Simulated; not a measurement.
Input

```yaml
crystal:
  lattice:
    - [3.5586237469, 0.0, 0.0]
    - [0.0, 3.5586237469, 0.0]
    - [0.0, 0.0, 3.5586237469]
  atoms:
    - { symbol: Ca, position: [0.0, 0.0, 0.0] }
hamiltonian:
  xc: pbesol
  pseudopotentials:
    kind: paw
    paw:
      Ca: "pseudopotentials/Ca.paw"
basis:
  ecutwfc: 420
  fft_grid_basis: typed
kpoints:
  mp_grid: { grid: [10, 10, 10], shift: [0, 0, 0] }
magnetization:
  spin_polarized: false
scf:
  occupations: { method: fermi_dirac, width: 0.1 }
  lower_state_search: "off"
output:
  stress: true
  write_density: true
  write_potential: true
  elf: true
  volumetric_format: npy
```

and its output:

```
Warning: the record states the generating functional pbe (its physics header spells it `PBE`), which answers neither for hamiltonian.xc's functional nor for the pbesol family's — results may be inconsistent (PPs are generated against a specific XC)
Engine: dft, x86_64-unknown-linux-gnu
Pseudopotentials: kind: paw
Pseudopotential: Ca, paw, valence charge 10, recommended cutoff 420 eV (normal) 
Functional definition: PBEsol
  exchange = pbesol_x
  correlation = pbesol_c
Crystal: 1 atoms, lattice volume = 45.066 Å³
Basis set: ecut = 420 eV, 895 PW (Γ)
Bands: 9, of which v1, the nominal top of the filled ones, is band 5 counted from 1 (4 counted from 0)
Symmetry: 48 space group operations
Space group: Pm-3m (ITA 221), of the structure as read, at distance tolerance 3.6e-5 Å
k-points: 56 of 1000
Non-local potential: Ca, projectors of the file, l = 0: 3, l = 1: 2, l = 2: 2
PAW form: soft (Blöchl's): semilocal exchange-correlation on the pseudo side does not see the compensation charge
PAW frozen core: Ca, regenerated for the run's functional, and the local potential with it (the file was generated under x = pbe(κ = 0.804, μ = 0.2195149727645171), c = pbe(β = 0.06672455060314922))
PAW one-centre angular grid: Ca, 110 points (default); XC on 64 Gauss nodes
Initial density: superposition of atomic densities (neutral atoms: chi_scale 0, normalization atom), corrected by the library's trained network
Initial wavefunctions: pseudopotential atomic-orbital guess
Functional: x = pbesol(κ = 0.804, μ = 0.12345679012345678), c = pbesol(β = 0.046)
SCF iter   1: F=—  HF=-1793.347659 eV  |F-HF|=—  |Δ(HF+E_count)|=         —  Δρ=2.81e-3  dr2=5.01e-3  ethr=1.77e-3  ⟨swp⟩=5.6  Hψ=4012  notcnv=0
SCF iter   2: F=—  HF=-1793.346904 eV  |F-HF|=—  |Δ(HF+E_count)|=   7.55e-4  Δρ=1.49e-3  dr2=1.69e-3  ethr=5.01e-5  ⟨swp⟩=1.0  Hψ=953  notcnv=0
SCF iter   3: F=—  HF=-1793.346567 eV  |F-HF|=—  |Δ(HF+E_count)|=   3.37e-4  Δρ=1.93e-4  dr2=3.77e-5  ethr=1.69e-5  ⟨swp⟩=2.1  Hψ=650  notcnv=0
SCF iter   4: F=—  HF=-1793.346560 eV  |F-HF|=—  |Δ(HF+E_count)|=   6.78e-6  Δρ=3.13e-5  dr2=5.53e-7  ethr=3.77e-7  ⟨swp⟩=2.7  Hψ=754  notcnv=0
iter 5 did not close the SCF: its close was put off for the readings that it lacked (scf_convergence_deferred on its scf_iter line)
SCF iter   5: F=-1793.346560 eV  HF=-1793.346560 eV  |F-HF|=6.49e-9  |Δ(HF+E_count)|=   2.26e-7  Δρ=3.19e-6  dr2=9.01e-9  ethr=5.53e-9  ⟨swp⟩=2.2  Hψ=796  notcnv=0
SCF iter   6: F=-1793.346560 eV  HF=-1793.346560 eV  |F-HF|=3.75e-11  |Δ(HF+E_count)|=   3.66e-9  Δρ=5.62e-7  dr2=1.19e-10  ethr=9.01e-11  ⟨swp⟩=4.4  Hψ=2454  notcnv=0
SCF 1 converged in 6 iterations: F = -1793.346560 eV  dr2 = 1.19e-10
SCF converged after 6 iterations
Free energy (F): -1793.346560 eV
Harris-Foulkes:  -1793.346560 eV  (|F-HF|=3.75e-11)
Internal energy: -1793.310987 eV  (E = F + TS)
E sigma→0 (E₀):  -1793.328774 eV
Entropy (-TS):   -0.035573 eV (-35.573 meV/atom)
Fermi energy:    4.360525 eV
--- Per-component energies (eV) ---
  E_band       = -182.137286
  E_kinetic    = 275.112989
  E_local      = -887.781840  (includes V_loc(G=0)·N_el)
  E_nonlocal   = 64.771106
  E_hartree    = 299.194448
  E_xc         = -133.961395
  E_vxc        = -167.822804  (∫ρ·V_xc dr)
  E_paw        = -836.721848  (= ΣΔE_a)
  E_vpaw       = -64.805697  (= ΣTr[D̂ρ^β])
  E_aug_tail   = -0.000006  (compensation charges beyond the density's cutoff)
  E_ewald      = -574.043236
  E_core_change = 0.118794  (= ΣΔE_core)
  E_smearing   = -0.035573  (= −TS)
  E_closure    = -0.000000  (closes the sum)
  Σ components = -1793.346560   (vs F -1793.346560, Δ=0.00e0)
--- Stress (GPa, compression-positive) ---
       -0.835755      -0.000000       0.000000
       -0.000000      -0.835755       0.000000
        0.000000       0.000000      -0.835755
  P = ⅓ Tr σ = -0.8358 GPa (-8.358 kbar)
--- Band table (eV; the first three rows and the last of 56) ---
  k-point 0: bands = ["-37.7697", "-18.7439", "-18.7439", "-18.7439", "0.5553", "5.1629", "5.1629", "8.3013", "8.3013"]
  k-point 1: bands = ["-37.7682", "-18.7621", "-18.7424", "-18.7424", "0.6915", "5.1999", "5.2039", "8.1526", "8.1526"]
  k-point 2: bands = ["-37.7643", "-18.8092", "-18.7384", "-18.7384", "1.0879", "5.2314", "5.3151", "7.8151", "7.8151"]
  k-point 55: bands = ["-37.7240", "-18.8854", "-18.8854", "-18.8854", "5.0521", "5.0521", "5.0521", "9.0195", "9.0195"]
```

Command:

```sh
dft run input.yaml --threads 2 --pin off --max-ram 5120MiB --backend cpu --events-out ev --progress --plain --runs-dir out
```

On 2 threads of Intel(R) Xeon(R) 6975P-C (Granite Rapids) (shared host) this took about 0.71 s of wall time and 1.1 s of CPU time.
